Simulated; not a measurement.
## Kick test of a cell of ZrH

It was reached by relaxing an invented guess, and it needn't be the stable form of this composition.

The calculation used DFT PBE, scalar-relativistic, plane waves, PAW. Cutoff 420 eV; k points 12×12×8 on the computed 4-atom cell (Γ-centred); Gaussian smearing, width 0.10 eV; no spin polarisation.

The cell below (4 atoms, space group P4/nmm (No. 129)) is relaxed within its symmetry.

```
Zr H
1.0
     3.25830    0.00000    0.00000
     0.00000    3.25830    0.00000
     0.00000    0.00000    4.98210
Zr H
2 2
Direct
  0.50000 0.00000 0.72844
  0.00000 0.50000 0.27156
  0.50000 0.50000 0.00000
  0.00000 0.00000 0.00000
```

For the test a repeat of it with 8 atoms (edges 3.26, 3.26, 9.96 Å) was strained at random (σ = 1.5 % a component), the atoms were moved at random (σ = 0.15 Å), and all was relaxed again on a coarse 6×6×2 mesh (in the run’s order of axes) with 0.20 eV smearing, with no symmetry imposed.

Q: Does it come back?

A: It returns, within 1 meV/atom of the unmoved cell on that mesh and with the same symmetry when read at 0.1 Å (Cmme at 0.01 Å, so small strains and shifts remain). No instability shows in this cell; modes of other wave vectors, which need another repeat, aren't tested.

Wall-clock times, where recorded: PBE single point (8 atoms), 3.8 s; PBE cell relaxation (2 runs, 4 to 8 atoms), 42 to 73 s each. They ran on one thread of Intel Xeon Platinum 8259CL (Skylake/Cascade Lake). Each time covers all that its run computed. The hosts were shared with other jobs. The program was a development build.
